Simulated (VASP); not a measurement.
Runs of VASP 6.6.1 on CaB4. It takes space group I4/mmm (No. 139, tetragonal). The conventional cell has a = 6.169 Å, b = 6.169 Å, c = 2.890 Å, α = 90.00°, β = 90.00°, γ = 90.00°. Ca (site symmetry 4/mmm) has 8 B at 2.67 Å and 2 Ca at 2.89 Å as nearest neighbours. B (site symmetry m2m) is surrounded by 5 B at 1.68 to 1.87 Å. The cell was built by a generator and needn't be a form met in nature.

```tsv
task	level	cell	cutoff (eV)	smearing	gap on the mesh (eV)	pressure (GPa)	relaxed volume (Å³/atom)	largest force (eV/Å)
single point	PBE	as given	520	fermi-dirac 0.05 eV	none	0.3	-	-
relaxation of cell and atoms	RPBE	relaxed	600	gaussian 0.05 eV	none	0.1	(a)	-
relaxation of cell and atoms	PBE	relaxed	600	gaussian 0.05 eV	none	0.1	11.06	0.02
electric field gradients	optB88-vdW	atoms moved at random, drawn with an rms of 0.15 Å	520	tetrahedron	none	6.9	-	2.12
```

Alike in all rows: potentials or basis VASP PAW PBE potentials, release 64 (Ca_sv, B); no spin polarisation; k mesh 10 × 10 × 10.

Q: Fill in the values left out.

A: (a) 11.43.

Caveats: the PAW data sets were made with another functional, which shifts forces and pressure a little (some runs); tetrahedron occupations give inexact forces and stress in metals (some runs).

A gap of «none» marks a metal or a gap under the smearing width.

Time and hardware: 4 timed runs behind this (inputs of 5 atoms) took 65 s to 5.1 min of wall time each, on one MPI rank of Intel Xeon 6975P-C (Granite Rapids). Among them: PBE single point, 65 s; PBE cell relaxation, 3.4 min; RPBE cell relaxation, 5.1 min. Launch command: `mpirun -np 1 vasp_std > vasp.out`. Each time covers all that its run computed. The hosts were shared, so the times are rough.
